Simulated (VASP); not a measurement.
Crystal: CsRe.

```
Cs Re
1.0
     0.00000    3.42230    3.42230
     3.42230    0.00000    3.42230
     3.42230    3.42230    0.00000
Cs Re
1 1
Cartesian
  1.7112 1.7112 1.7112
  3.4223 3.4223 3.4223
```

The cell was built by a generator and needn't be a form met in nature.

Base run:

```yaml
Program: VASP 6.6.1
Functional: SCAN
Potentials_or_basis: VASP PAW PBE potentials, release 64 (Cs_sv, Re)
Cutoff: 520 eV
k_mesh: 7 × 7 × 7
Occupations: fermi-dirac, width 0.05 eV
Spin: no spin polarisation
```

Its results: pressure -0.8 GPa.

**Question.** After a change of settings the same cell gave: pressure 0.5 GPa. Which change was it?
A. functional from SCAN to AM05
B. functional from SCAN to RPBE
C. functional from SCAN to TPSS
D. functional from SCAN to PW91

**Answer.** B.

Caveats: the PAW data sets were made with another functional, which shifts forces and pressure a little.

Runs at the PBE level aren't shown here.

Cost: 11 timed runs behind this (inputs of 2 atoms) needed 68 s to 6.7 min of wall time each (median 96 s), on one MPI rank of Intel Xeon Platinum 8259CL (Skylake/Cascade Lake). The hosts were shared, so the times are rough.
